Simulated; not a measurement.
**LiCuS$_{2}$ single point**

input.yaml

```yaml
crystal:
  lattice:
    - [-0.61979378, 4.66681297, -5.78210487]
    - [3.06225657, -1.55560432, 0.0]
    - [0.61979378, 1.55560432, 5.78210487]
  atoms:
    - { symbol: S, position: [0.2415, 0.761, 0.0365] }
    - { symbol: S, position: [0.7415, 0.761, 0.5365] }
    - { symbol: S, position: [0.2585, 0.239, 0.4635] }
    - { symbol: S, position: [0.7585, 0.239, 0.9635] }
    - { symbol: Li, position: [0.0, 0.5, 0.5] }
    - { symbol: Li, position: [0.5, 0.5, 0.0] }
    - { symbol: Cu, position: [0.0, 0.0, 0.0], spin: 1.0 }
    - { symbol: Cu, position: [0.5, 0.0, 0.5], spin: 1.0 }
kpoints:
  mp_grid: { grid: [4, 6, 4], shift: [0, 0, 0] }
  band_path:
    path:
      - [0.0, 0.0, 0.0]
      - [0.9780776, -0.32602586, 0.32602586]
      - [1.0219224, -0.67397413, -0.32602587]
      - [0.5, -0.5, -0.5]
      - [0.0, 0.0, 0.0]
      - [0.0, -0.5, 0.0]
      - [0.60851963, -0.70283988, 0.20283988]
      - [0.39148037, -0.29716012, 0.79716012]
      - [-0.5, 0.0, 0.5]
      - [0.0, 0.0, 0.0]
      - [0.5, -0.5, 0.5]
    npoints: 6
magnetization:
  spin_polarized: true
scf:
  occupations: { method: fermi_dirac, width: 0.0276 }
  lower_state_search: "off"
  max_iter: 200
hamiltonian:
  pseudopotentials: { kind: paw }
  xc: r2scan
basis:
  ecutwfc: 500
  fft_grid_basis: typed
output:
  forces: true
  stress: true
  eigenvalues: true
  bader: true
  populations: true
  elf: true
  write_potential: true
  volumetric_format: npy
  dos:
    e_range: [-12, 8]
    de: 0.05
    projected: { site_lists: { Cu: [Cu], Li: [Li], S: [S] } }
checkpoint:
  read: saved_state
```

The run starts from an earlier solution of this cell. The state carries no moments; the state need not be the lowest.

Output (shortened):

```
SCF iter   1: F=-17298.6814 eV  Δρ=5.79e-3  dr2=6.25e-3  dr2_τ=6.72e-4  dr2_m=2.27e-2  M=-0.018 μB ∫|m|=0.046 μB
SCF iter   2: F=-17298.6944 eV  Δρ=4.21e-3  dr2=2.20e-3  dr2_τ=1.53e-3  dr2_m=1.17e-2  M=-0.018 μB ∫|m|=0.039 μB  κ⁻¹=1.0e0(r=1)
SCF iter   3: F=-17298.6987 eV  Δρ=2.90e-3  dr2=1.20e-3  dr2_τ=7.55e-4  dr2_m=5.94e-3  M=-0.018 μB ∫|m|=0.033 μB  κ⁻¹=1.4e-1(r=2)
SCF iter   4: F=-17298.7013 eV  Δρ=1.73e-3  dr2=1.53e-4  dr2_τ=2.98e-4  dr2_m=3.01e-3  M=-0.017 μB ∫|m|=0.028 μB  κ⁻¹=2.3e-3(r=3)
SCF iter   5: F=-17298.7025 eV  Δρ=1.24e-3  dr2=8.66e-5  dr2_τ=1.50e-4  dr2_m=1.53e-3  M=-0.016 μB ∫|m|=0.025 μB  κ⁻¹=9.3e-4(r=4)
SCF iter   6: F=-17298.7036 eV  Δρ=1.12e-4  dr2=1.01e-5  dr2_τ=1.98e-6  dr2_m=5.69e-6  M=-0.014 μB ∫|m|=0.016 μB  κ⁻¹=2.9e-4(r=5)
SCF iter   7: F=-17298.7036 eV  Δρ=6.66e-5  dr2=9.80e-6  dr2_τ=1.57e-7  dr2_m=3.26e-6  M=-0.013 μB ∫|m|=0.016 μB
SCF iter   8: F=-17298.7036 eV  Δρ=3.82e-5  dr2=6.94e-6  dr2_τ=2.85e-8  dr2_m=8.11e-7  M=-0.011 μB ∫|m|=0.013 μB  κ⁻¹=1.0e0(r=1)
SCF iter   9: F=-17298.7036 eV  Δρ=2.33e-5  dr2=5.25e-6  dr2_τ=1.55e-8  dr2_m=1.24e-7  M=-0.010 μB ∫|m|=0.011 μB  κ⁻¹=1.1e-1(r=2)
SCF iter  10: F=-17298.7036 eV  Δρ=9.61e-6  dr2=1.29e-6  dr2_τ=2.92e-9  dr2_m=1.99e-8  M=-0.006 μB ∫|m|=0.007 μB  κ⁻¹=3.5e-2(r=3)
SCF iter  11: F=-17298.7037 eV  Δρ=8.77e-6  dr2=1.32e-7  dr2_τ=3.85e-9  dr2_m=2.60e-8  M=-0.004 μB ∫|m|=0.004 μB  κ⁻¹=8.5e-3(r=4)
SCF iter  12: F=-17298.7037 eV  Δρ=6.37e-6  dr2=5.09e-8  dr2_τ=1.18e-9  dr2_m=4.51e-9  M=-0.004 μB ∫|m|=0.004 μB  κ⁻¹=6.9e-3(r=5)
SCF iter  13: F=-17298.7037 eV  Δρ=6.04e-6  dr2=2.00e-8  dr2_τ=4.55e-10  dr2_m=1.72e-8  M=-0.003 μB ∫|m|=0.004 μB  κ⁻¹=8.4e-4(r=6)
SCF iter  14: F=-17298.7037 eV  Δρ=3.54e-6  dr2=6.57e-9  dr2_τ=1.36e-10  dr2_m=6.28e-9  M=-0.003 μB ∫|m|=0.003 μB  κ⁻¹=2.7e-4(r=7)
SCF iter  15: F=-17298.7037 eV  Δρ=2.03e-6  dr2=5.60e-10  dr2_τ=2.11e-11  dr2_m=3.62e-9  M=-0.002 μB ∫|m|=0.002 μB  κ⁻¹=8.3e-5(r=8)
SCF iter  16: F=-17298.7037 eV  Δρ=2.01e-6  dr2=6.81e-10  dr2_τ=9.43e-12  dr2_m=2.33e-9  M=-0.002 μB ∫|m|=0.002 μB  κ⁻¹=5.4e-5(r=8)
SCF iter  17: F=-17298.7037 eV  Δρ=1.93e-6  dr2=9.91e-10  dr2_τ=8.84e-12  dr2_m=1.88e-9  M=-0.002 μB ∫|m|=0.002 μB  κ⁻¹=7.7e-6(r=8)
SCF iter  18: F=-17298.7037 eV  Δρ=1.72e-6  dr2=6.88e-10  dr2_τ=7.94e-12  dr2_m=1.63e-9  M=-0.001 μB ∫|m|=0.002 μB  κ⁻¹=4.5e-6(r=8)
SCF iter  19: F=-17298.7037 eV  Δρ=1.37e-6  dr2=3.84e-10  dr2_τ=4.79e-12  dr2_m=1.09e-9  M=-0.001 μB ∫|m|=0.001 μB  κ⁻¹=1.5e-5(r=8)
SCF iter  20: F=-17298.7037 eV  Δρ=5.30e-7  dr2=1.02e-11  dr2_τ=1.00e-12  dr2_m=2.55e-10  M=-0.001 μB ∫|m|=0.001 μB  κ⁻¹=3.4e-5(r=8)
SCF iter  21: F=-17298.7037 eV  Δρ=4.21e-7  dr2=1.74e-11  dr2_τ=5.85e-13  dr2_m=1.51e-10  M=-0.001 μB ∫|m|=0.001 μB  κ⁻¹=6.0e-5(r=8)
SCF iter  22: F=-17298.7037 eV  Δρ=2.62e-7  dr2=2.10e-11  dr2_τ=2.99e-13  dr2_m=6.28e-11  M=-0.000 μB ∫|m|=0.000 μB
Magnetization: -0.0003 μB (33.9998 up, 34.0002 down)
Absolute magnetization: 0.0004 μB (∫|ρ↑−ρ↓|, with the PAW one-centre terms)
Spin contamination: 0.0000 ħ² per cell (⟨S²⟩ above its minimum at these occupations)
Per-site moments (μB) at R_I (Å): [(-3.136e-5, 0.8811), (-3.136e-5, 0.8811), (-3.136e-5, 0.8811), (-3.136e-5, 0.8811), (-4.256e-6, 1.0349), (-4.256e-6, 1.0349), (-6.846e-5, 0.8811), (-6.846e-5, 0.8811)]
Free energy (F): -17298.7037 eV
Harris-Foulkes:  -17298.7037 eV  (|F-HF|=2.82e-9)
Internal energy: -17298.6914 eV  (E = F + TS)
E sigma→0 (E₀):  -17298.6975 eV
Entropy (-TS):   -0.0123 eV (-1.538 meV/atom)
Fermi energy:    9.1231 eV
--- Per-component energies (eV) ---
  E_band       = -1184.9077
  E_kinetic    = 1085.3877
  E_local      = -13575.1704  (includes V_loc(G=0)·N_el)
  E_nonlocal   = 827.1122
  E_hartree    = 6058.9999
  E_xc         = -564.3728
  E_vxc        = -669.6627  (∫ρ·V_xc dr)
  E_paw        = -5824.5080  (= ΣΔE_a)
  E_vpaw       = -1008.3985  (= ΣTr[D̂ρ^β])
  E_aug_tail   = 0.0000  (compensation charges beyond the density's cutoff)
  E_vtau       = 37.8238  (kinetic-family band-sum trace: ∫τ·v_τ [+ j·A + Jᵃ·Aᵃ] dr)
  E_ewald      = -5305.0988
  E_core_change = -1.0413  (= ΣΔE_core)
  E_smearing   = -0.0123  (= −TS)
--- Forces (eV/Å), atoms counted from 1 ---
  atom   1  S     -0.2259    -0.0104    -2.3508
  atom   2  S     -0.2259    -0.0104    -2.3508
  atom   3  S      0.2259     0.0104     2.3508
  atom   4  S      0.2259     0.0104     2.3508
  atom   5  Li     0.0000     0.0000     0.0000
  atom   6  Li     0.0000     0.0000     0.0000
  atom   7  Cu     0.0000     0.0000     0.0000
  atom   8  Cu     0.0000     0.0000     0.0000
--- Stress (GPa, compression-positive) ---
       13.8945       0.4003       3.6964
        0.4003      27.4866       0.1287
        3.6964       0.1287      18.2598
  P = ⅓ Tr σ = 19.8803 GPa (198.803 kbar)
--- Löwdin populations: 8 sites ---
  site symbol       q [e]    m [muB]
     0      S      6.6356    -0.0001
     1      S      6.6356    -0.0001
     2      S      6.6356    -0.0001
     3      S      6.6356    -0.0001
     4     Li      2.3742     0.0000
     5     Li      2.3742     0.0000
     6     Cu     18.0816    -0.0001
     7     Cu     18.0816    -0.0001
  spilling = 0.0080 (of n_electrons = 68.0000)
```

Origin: a known structure type with other elements, at an estimated volume, so it need not be a known compound. Caveats: the k mesh is coarse if the cell is a metal; atoms or cell far from equilibrium.

Time and hardware: the run behind this (8 atoms in its input) took 5.5 min on one thread (processor not recorded). The program was a development build.
